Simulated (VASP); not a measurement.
# Find the fault: LiH, relaxation of the atoms

LiH, molecule in box, 2 atoms in the cell. revPBE; PAW potentials Li_sv, H (PBE set).

The run ends normally, but its results are wrong: energy higher by 31.4 meV/atom; shortest distances from each atom, periodic images included off by up to 0.0093 Å.

The input:

INCAR:
```
GGA      = RE             # functional
ISMEAR   = 0              # smearing method
SIGMA    = 1.0            # smearing width, eV
LWAVE    = False          # write WAVECAR
LCHARG   = False          # write CHGCAR
ISIF     = 0              # what is computed and relaxed
NSW      = 30             # ionic steps
PREC     = Accurate       # precision mode
LASPH    = True           # aspherical terms in the spheres
LREAL    = False          # projectors in reciprocal space
ALGO     = Normal         # electronic algorithm
EDIFF    = 1E-7           # SCF threshold, eV
NELM     = 52             # most SCF steps
GGA_COMPAT= False        
IBRION   = 2              # ionic algorithm
EDIFFG   = -0.01          # ionic threshold
NELMIN   = 4            
ENCUT    = 650            # plane-wave cutoff, eV
EFERMI   = MIDGAP       
NELMDL   = -8            
```

KPOINTS:
```
k-points
0
Gamma
  1 1 1
```

POSCAR:
```
LiH
1.0
    9.0000000000      0.0000000000      0.0000000000
    0.0000000000      9.0000000000      0.0000000000
    0.0000000000      0.0000000000     11.0000000000
Li H
1 1
Direct
    0.5016580000      0.4988610000      0.4289430000
    0.4972290000      0.5031320000      0.5762910000
```

Commands:
```
cat potpaw_PBE.64/Li_sv/POTCAR potpaw_PBE.64/H/POTCAR > POTCAR
mpirun -np 1 vasp_gam > vasp.out
```

## Answer

Cause: smearing far too wide.

Changes that mend it:
```
- SIGMA = 1.0
+ SIGMA = 0.03
```

The faulty run was also given a lower NELM and NSW, to keep it short.

The working inputs serve as the yardstick here. Their own meshes and cutoffs needn't be converged.

Time and hardware: 3 timed runs behind this (revPBE relaxation; inputs of 2 atoms) took 71 s to 26 min of wall time each, on one MPI rank of Intel Xeon 6975P-C (Granite Rapids). The hosts were shared, so the times are rough.
